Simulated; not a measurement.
Cu Kα1 powder pattern (kinematic, no thermal factors).
2θ (°) (relative intensity): 19.57 (10), 26.59 (6), 28.39 (3), 29.55 (17), 33.23 (45), 37.96 (100), 39.75 (31), 40.16 (20), 43.06 (5), 48.82 (17), 54.77 (33), 56.13 (44), 58.73 (2), 61.32 (3), 61.89 (1), 63.46 (7), 64.71 (2), 65.59 (13), 68.03 (1), 69.77 (22), 70.06 (8), 73.02 (2), 74.44 (6), 79.27 (5), 81.15 (10), 85.38 (6), 85.68 (1), 86.75 (4), 88.64 (3)

The pattern is computed from a structure relaxed with the program, DFT PBE, scalar-relativistic, plane waves, PAW. No spin polarisation. Its elements are As, Ga, N.

Task: Give the structure.

Result: Ga$_{4}$AsN$_{3}$.
Space group P4/mmm (No. 123). a = 3.349 Å, b = 3.349 Å, c = 9.063 Å, α = 90.00°, β = 90.00°, γ = 90.00°
```
atom  site  symmetry       x       y       z
  Ga    1a     4/mmm  0.0000  0.0000  0.0000
  Ga    2h       4mm  0.5000  0.5000  0.2142
  Ga    1b     4/mmm  0.0000  0.0000  0.5000
  As    1d     4/mmm  0.5000  0.5000  0.5000
   N    2g       4mm  0.0000  0.0000  0.7807
   N    1c     4/mmm  0.5000  0.5000  0.0000
```

A pattern alone doesn't exclude other cells with like lines; this is the one computed.

Another cell of Ga4AsN3 relaxed alike, in P-4m2, lies 0.56 eV/atom lower, so this cell isn't the stable form at this level.

The structure comes from a generated guess; another structure or a mixture of phases may lie lower.

Wall time of the runs with 8 atoms in the input, where recorded: PBE single point, 5 min; PBE cell relaxation (2 runs), 5.3 to 5.6 min each. They ran on one thread of Intel Xeon at 2.5 GHz (Skylake/Cascade Lake). The times give a sense of scale, and aren't a controlled comparison. The hosts were shared, and the program was a development build.
